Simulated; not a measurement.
## What DFT gives for LaZn₅

```xyz
6
Lattice="2.6793 4.6407 0.0000 -2.6793 4.6407 0.0000 0.0000 0.0000 4.5287" Properties=species:S:1:pos:R:3 pbc="T T T"
Zn    0.0000    4.6407    2.2643
Zn    1.3396    2.3203    2.2643
Zn   -1.3396    2.3203    2.2643
Zn   -0.0003    3.0939    0.0000
Zn   -0.0003    6.1874    0.0000
La    0.0000    0.0000    0.0000
```

Level: PBE, no spin polarisation; 420 eV; 7×7×8 Γ-centred mesh; fermi-dirac occupations (width 0.1 eV); the program, fixed geometry.

(1) Is it stable against the elements?

(2) Metal or insulator?

(3) What does the stress say?

(4) What do density and ELF say about some of the short contacts?

(5) Give the Bader charges.

Origin: a known structure type with other elements, at an estimated volume, so it need not be a known compound. Caveats: f levels without a U or exact exchange are poorly placed.

Results:

(1) -0.29 eV an atom against the elements' usual phases (free molecules for gases, crystals otherwise, with no correction for O₂ or N₂), so it is bound against them; other compounds may still compete. Relaxing would lower it.

(2) It is a metal, with about 2.3 states/eV a cell as the mean within 0.25 eV of the Fermi level.

(3) The pressure is -1.0 GPa (compression positive), so with the atoms held at these fractions the cell would first shrink. The principal stresses -5.3, 1.1, 1.1 GPa differ, so its shape would change too.

(4) Zn–Zn at 2.68 Å: least valence density 0.23 e/Å³ and ELF 0.30 there. Zn–La at 3.09 Å: least valence density 0.15 e/Å³ and ELF 0.14 there. These are pseudo-fields; inside the PAW spheres they differ from the all-electron ones.

(5) Bader charges in e: La +1.27, Zn -0.25. In the mean La gives up most and Zn takes most.

Timing: the run behind this (6 atoms in its input) took 48 s of wall time on one thread (processor not recorded). The program was a development build.
